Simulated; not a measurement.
Level of theory: DFT PBE, scalar-relativistic, plane waves, PAW. Settings: cutoff 420 eV, Γ-centred meshes spaced at most about 0.3 Å⁻¹, and about 0.25 Å⁻¹ or finer for metals (2π included), Gaussian smearing. Spin is collinear.

All energies are static (0 K, no zero-point motion).

Two relaxed structures of Sr₃RuO:

A. (parallel moments up to 0.6 μB)

```
Sr Ru O
1.0
     5.01426    0.00000    0.00000
     0.00000    5.01426    0.00000
     0.00000    0.00000    5.01426
Sr Ru O
3 1 1
Direct
  0.50000 0.00000 0.00000
  0.00000 0.00000 0.50000
  0.00000 0.50000 0.00000
  0.50000 0.50000 0.50000
  0.00000 0.00000 0.00000
```

B. (parallel moments up to 0.4 μB)

```
Sr Ru O
1.0
    -3.50894    3.50894    5.02535
     3.50894   -3.50894    5.02535
     3.50894    3.50894   -5.02535
Sr Ru O
6 2 2
Direct
  0.75000 0.75000 0.00000
  0.25000 0.25000 0.00000
  0.68954 0.18954 0.87907
  0.31046 0.81046 0.12093
  0.18954 0.31046 0.50000
  0.81046 0.68954 0.50000
  0.25000 0.75000 0.50000
  0.75000 0.25000 0.50000
  0.00000 0.00000 0.00000
  0.50000 0.50000 0.00000
```

**Question.** Which form is favoured at zero pressure, and by what margin per atom?

**Answer.** B is lower, by 37 meV/atom. A has the antiperovskite type, space group Pm-3m (No. 221), 25.2 Å³/atom and no gap on its mesh; B has space group I4/mcm (No. 140), 24.8 Å³/atom and no gap. In A, Sr has 2 O at 2.51 Å, 4 Ru at 3.55 Å and 8 Sr at 3.55 Å; Ru is surrounded by 12 Sr at 3.55 Å; O has 6 Sr at 2.51 Å. In B, around Sr on a site of symmetry 422 lie 2 O at 2.51 Å, 4 Ru at 3.51 Å and 8 Sr at 3.58 Å; around Ru lie 4 Sr at 3.14 Å and 4 Sr at 3.51 Å; O is surrounded by 6 Sr at 2.51–2.55 Å; 1 more site not described. Both come from invented guesses. The lowest form computed isn't among them: it has space group P4/nmm (No. 129), 25.6 Å³/atom and lies 41 meV/atom below the best shown.

Another magnetic order may lie lower. Cells relaxed within their symmetry can be saddle points. Some candidate types were left out of the draw beforehand, so a known form may be missing.
